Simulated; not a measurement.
**TeO2, relaxed from a CdCl2-type start to space group Fm-3m (read at 0.02 Å)**

Level of theory: DFT, PBEsol, scalar-relativistic, no spin polarisation; plane waves to 420 eV with PAW datasets, 10×10×10 k-mesh, Gaussian smearing of 0.05 eV. The datasets are the program's generated set soft_2.

Space group Fm-3m (No. 225). a = 5.323 Å, b = 5.323 Å, c = 5.323 Å, α = 90.00°, β = 90.00°, γ = 90.00°
| atom | site | symmetry | x | y | z |
| --- | --- | --- | --- | --- | --- |
| Te | 4a | m-3m | 0.0000 | 0.0000 | 0.0000 |
| O | 8c | -43m | 0.7500 | 0.2500 | 0.7500 |

The start was a prototype's sites filled with these elements. The Crystallography Open Database lists the compound in space groups Pbca, P41212, so this is a trial structure.

The cell above was scaled in volume, and shape and atoms were relaxed at each volume within its symmetry. Energies are counted from the cell above.

| V (Å³/atom) | ΔE (meV/atom) | P from the stress (GPa) |
| --- | --- | --- |
| 12.068 | 12.12 | 7.97 |
| 12.319 | 2.94 | 3.79 |
| 12.571 | 0.00 | 0.05 |
| 12.822 | 2.58 | -3.31 |
| 13.074 | 10.18 | -6.33 |

Task: Do the energies and the pressures agree? Compare −ΔE/ΔV between neighbouring points (1 meV/Å³ = 0.1602 GPa) with the mean of their pressures.

Result: 
```tsv
interval (Å³/atom)	−ΔE/ΔV (GPa)	mean P (GPa)
12.07 to 12.32	5.9	5.9
12.32 to 12.57	1.9	1.9
12.57 to 12.82	-1.6	-1.6
12.82 to 13.07	-4.8	-4.8
```
They differ by 0.05 GPa at most.

Task: What do the two routes give for V0, B0 and B0′?

Result: A third-order Birch–Murnaghan fit of the energies: V0 = 12.57 Å³/atom, B0 = 177 GPa, B0′ = 4.6. A polynomial of P in ln V, with B = −dP/d ln V at P = 0: V0 = 12.57 Å³/atom, B0 = 177 GPa, B0′ = 4.4.

B0·V0 = 176.8 GPa × 12.57 Å³ = 13.88 eV/atom sets the scale: near the minimum ΔE ≈ ½ B0 V0 x², with x = V/V0 − 1, and a pressure of 1.8 GPa squeezes the volume by about 1 %. At the ends of the curve: x = −4.0 % predicts 11.2 meV/atom and the run gives 12.1; x = +4.0 % predicts 11.0 meV/atom and the run gives 10.2. Compression costs more and expansion less than the parabola says, since the crystal stiffens as it shrinks; B0′ measures that.

For elements this heavy, spin–orbit coupling would shift levels and gaps; it isn't included here.

Wall-clock times with 3 atoms in the input, where recorded: PBEsol fixed-volume relaxation (4 runs), 4.2 to 4.8 s each; PBEsol single point, 5.9 s. They ran on 4 threads (processor not recorded). This isn't a like-for-like benchmark. The program was a development build.
